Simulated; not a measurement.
**Formation energy of EuZn, relaxed from a CsCl-type start to space group P4/mmm (read at 0.02 Å)**

Method: PBE, scalar-relativistic; collinear spin; PAW, 420 eV, Γ-centred 10×10×5 mesh, 0.05 eV Gaussian smearing. The datasets are the program's generated set soft_2.

The compound is reported in the structure type of the start; the magnetic order of the run lowers its symmetry slightly.

It takes space group P4/mmm (No. 123, tetragonal). The conventional cell has a = 3.750 Å, b = 3.750 Å, c = 3.711 Å, α = 90.00°, β = 90.00°, γ = 90.00°. Around Eu (site symmetry 4/mmm) lie 8 Zn at 3.24 Å and 2 Eu at 3.71 Å. Zn (site symmetry 4/mmm) is surrounded by 8 Eu at 3.24 Å and 2 Zn at 3.71 Å. (Neighbours are counted to 15 % beyond the shortest distance.)

The elements were computed in their standard states with the same datasets, cutoff and functional. The compound's run is antiferromagnetic, with site spin moments Eu 6.82, -6.82 μB. Total energies depend on the potentials used, so only differences within one code and one set of settings carry meaning.

Energy of the relaxed cell (4 atoms, smearing extrapolated to zero): -24172.264 eV. Elements, in eV/atom: Eu -8766.469, Zn -3319.033.

Problem. What is the formation energy?

Solution. [-24172.264 − (2 × -8766.469 + 2 × -3319.033)] / 4 = -0.31 eV/atom, or -30 kJ per mole of atoms.

The value is for 0 K, without zero-point energy. A negative value shows stability against the elements alone, not against other compounds or structures.

Without a U the 4f levels of Eu lie too near the Fermi level, so their share of the states there, and what hangs on it, is overstated. Spin–orbit coupling, which matters for such heavy elements, is left out. The run wasn't fully tested for a lower electronic state. Site moments are of spin, integrated over atomic spheres.

Run time: the run behind this (4 atoms in its input, 3 SCF iterations) took 3.7 min (wall time) on 2 threads (processor not recorded). The program was a development build.
